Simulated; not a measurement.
Theory: DFT PBE+D3(BJ), scalar-relativistic, plane waves, PAW. Settings: cutoff 420 eV, Γ-centred meshes spaced at most about 0.3 Å⁻¹, and about 0.25 Å⁻¹ or finer for metals (2π included), Gaussian smearing. No spin polarisation.

Each guess is relaxed in cell and atoms at zero pressure, on a coarse mesh first where it starts far from rest and then on a converged one. The steps can't lower the symmetry of the start, but it can rise. Energies are static (0 K, no zero-point motion).

Two unrelaxed guesses for HCl4:

Guess 1.

```xyz
5
Lattice="4.8561 0.0000 0.0000 0.0000 4.8561 0.0000 0.0000 0.0000 4.8561" Properties=species:S:1:pos:R:3 pbc="T T T"
H     0.0000    0.0000    0.0000
Cl    2.4280    2.4280    2.4280
Cl    0.0000    2.4280    2.4280
Cl    2.4280    0.0000    2.4280
Cl    2.4280    2.4280    0.0000
```

Guess 2.

```xyz
5
Lattice="-3.4045 3.4045 3.4045 3.4045 -3.4045 3.4045 3.4045 3.4045 -3.4045" Properties=species:S:1:pos:R:3 pbc="T T T"
H     0.0000    0.0000    0.0000
Cl    1.1712    1.1712    1.1712
Cl   -2.2334    2.2334    2.2334
Cl    2.2334    2.2334   -2.2334
Cl    2.2334   -2.2334    2.2334
```

Task: Do they relax into the same structure? If not, which is lower?

Result: No. Guess 2 ends lower, by 0.37 eV/atom. Guess 1: Pm-3m at 22.9 Å³/atom → Pm-3m at 23.4 Å³/atom; Guess 2: I-43m at 31.6 Å³/atom → I-43m at 19.1 Å³/atom. Counting Cl atoms around H (those within 1.25 times the shortest such distance or 1.15 times the sum of covalent radii, 1.27 where that leaves under three; a plus sign parts nearer from farther groups; the shortest distance is added where it exceeds 1.18 times the sum of covalent radii), the end of guess 1 has H 12+8 from 3.5 Å and the end of guess 2 has H 4. End of guess 1. Conventional cell: a = 4.894 Å. H is surrounded by 12 Cl at 3.46 Å (long against the sum of covalent radii); Cl on a site of symmetry m-3m has 6 Cl at 2.45 Å; around Cl on a site of symmetry 4/mmm lie 2 Cl at 2.45 Å, 4 H at 3.46 Å and 8 Cl at 3.46 Å. End of guess 2. Conventional cell: a = 5.764 Å. H has 4 Cl at 1.88 Å; Cl is surrounded by 1 H at 1.88 Å.

Ends held by symmetry can be saddle points. Neither end is the lowest form computed: that has space group I4/mmm (No. 139) and lies 170 meV/atom below the better end. Even the lowest of the cells shown lies +0.41 eV/atom against the elements. In I-43m, Pm-3m an odd number of electrons in the primitive cell allows no gap without spin; a larger cell or a magnetic state could open one. H stands nearly free of neighbours here, and without spin polarisation the energy of such atoms comes out too high. With hydrogen, zero-point motion can shift such differences by 10 meV/atom or more. A magnetic state wasn't ruled out in cells without spin, among them I-43m, Pm-3m. Some types were kept out of the candidates beforehand, so the set may lack a known form.
